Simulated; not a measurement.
Relaxed sheet of GdSi2:

```yaml
crystal:
  lattice:
    - [3.77847, 0.00000, 0.00000]
    - [-1.88923, 3.27225, 0.00000]
    - [0.00000, 0.00000, 30.00000]
  periodic: [true, true, false]
  atoms:
    - { symbol: Gd, position: [0.00000, 0.00000, 0.57377] }
    - { symbol: Si, position: [0.33333, 0.66667, 0.51062] }
    - { symbol: Si, position: [0.66667, 0.33333, 0.48228] }
```

Level of theory: DFT PBE+U+D3(BJ), scalar-relativistic, plane waves, PAW. Plane waves to 420 eV, a k mesh through Γ of 12×12×1 on the computed 3-atom cell and Gaussian smearing (0.01 eV); U_eff Gd 6.00 eV on the f shells (Löwdin-orthogonalised atomic orbitals); collinear spin with starting moments 8.0 0.0 0.0 μB. The sheet is isolated along c (Coulomb cut-off).

Atoms relax at each strain; gaps are the least on the k mesh and, where one was run, the band path; stress is positive in compression; a small gap beside an unstrained semimetal counts as not resolved, since a crossing can lie between the k points. Unstrained, the gap is 0.09 eV and the thickness 2.744 Å.

Under biaxial strain:

```json
{"strain (%)": "-4", "ΔE (meV/cell)": "131.6", "σxx (N/m)": "4.52", "σyy (N/m)": "4.52", "gap": "none (metal or semimetal)", "thickness (Å)": "2.872"}
{"strain (%)": "-2", "ΔE (meV/cell)": "32.1", "σxx (N/m)": "2.15", "σyy (N/m)": "2.15", "gap": "not resolved", "thickness (Å)": "2.805"}
{"strain (%)": "+2", "ΔE (meV/cell)": "?", "σxx (N/m)": "?", "σyy (N/m)": "?", "gap": "?", "thickness (Å)": "?"}
{"strain (%)": "+4", "ΔE (meV/cell)": "114.7", "σxx (N/m)": "-3.39", "σyy (N/m)": "-3.39", "gap": "none (metal or semimetal)", "thickness (Å)": "2.641"}
{"strain (%)": "+7", "ΔE (meV/cell)": "321.6", "σxx (N/m)": "-4.90", "σyy (N/m)": "-4.90", "gap": "none (metal or semimetal)", "thickness (Å)": "2.583"}
```

(1) Fill in the missing row.

The state reached may not be the lowest one. Spin-orbit coupling is left out, which matters for the bands of heavy elements. The smearing is narrow for a metal on this mesh. The sheet is a generated trial structure of the MX2ene type, which may not exist. Gaps are read on the k points sampled, so a band crossing between them can be missed.

Results:

(1) ΔE (meV/cell): 30.1, σxx (N/m): -1.87, σyy (N/m): -1.87, gap: none (metal or semimetal), thickness (Å): 2.690.

The stresses at ±2 % give slopes of 101 (xx) and 101 N/m (yy), which are C11 + C12 and C22 + C12 of the sheet. The energy agrees: (ΔE₊ + ΔE₋)/(ε²·A) with A = 12.36 Å² is 201 N/m, against their sum of 201 N/m.

Wall times with 3 atoms in the input, where recorded: PBE+U+D3(BJ) relaxation (5 runs), 35 to 56 s each; PBE+U+D3(BJ) cell relaxation, 39 s. They ran on 4 threads of Intel Xeon Platinum 8488C (Sapphire Rapids). Launch command: `dft run input.yaml --threads 4 --pin off --max-ram 10240MiB --backend cpu --events-out ev --progress --plain --runs-dir out`. This isn't a like-for-like benchmark. The hosts were shared with other jobs. The program was a development build.
